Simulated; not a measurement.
**Is this SiGeO4 structure stable?**

The structure comes from a generated guess, relaxed at this level; another structure or a mixture of phases may lie lower.

Method: DFT PBE, scalar-relativistic, plane waves, PAW. Settings of the last relaxation (12-atom cell): 420 eV, 6×6×4 k points, Gaussian smearing of 0.02 eV, no spin polarisation.

```xyz
12
Lattice="3.5895 -3.5933 0.0000 3.5895 3.5933 0.0000 0.0000 0.0000 7.1183" Properties=species:S:1:pos:R:3 pbc="T T T"
Si    3.5895    2.2238    1.7796
Si    3.5895   -2.2238    5.3387
Ge    2.2191    0.0000    0.0000
Ge    4.9599    0.0000    3.5592
O     1.2813    0.4142    5.6934
O     5.8977   -0.4142    2.1343
O     1.2813   -0.4142    1.4249
O     3.9085   -1.3362    4.0040
O     5.8977    0.4142    4.9840
O     3.2705   -1.3362    6.6735
O     3.9085    1.3362    3.1143
O     3.2705    1.3362    0.4448
```

The zero of energy is the elements' standard structures at the same level (O₂ as a molecule); no fitted shifts are applied.

Problem. These tests were run: energy against the elements; phonons at Γ. What do they show?

Solution.

```json
{"test": "energy against the elements", "result": "−2.170 eV/atom"}
{"test": "phonons at Γ", "result": "lowest optical mode 56 cm⁻¹"}
```

It fails none of these tests. Other phases of the system weren't compared here, so this isn't yet thermodynamic stability. Phonons away from Γ weren't computed.

The run for the phonons used a 6×6×4 k mesh.

Wall-clock times, where recorded: PBE single point (12 atoms), 13 s; PBE cell relaxation (2 runs, 12 atoms), 3.9 to 4.7 min each; PBE phonon run, 43 min. They ran on one thread of Intel Xeon at 2.7 GHz. Launch command: `dft run input.yaml --threads 1 --pin off --max-ram 2560MiB --backend cpu --events-out ev --progress --plain --runs-dir out`. Each time covers all that its run computed. The hosts were shared, so the times are rough. The program was a development build.
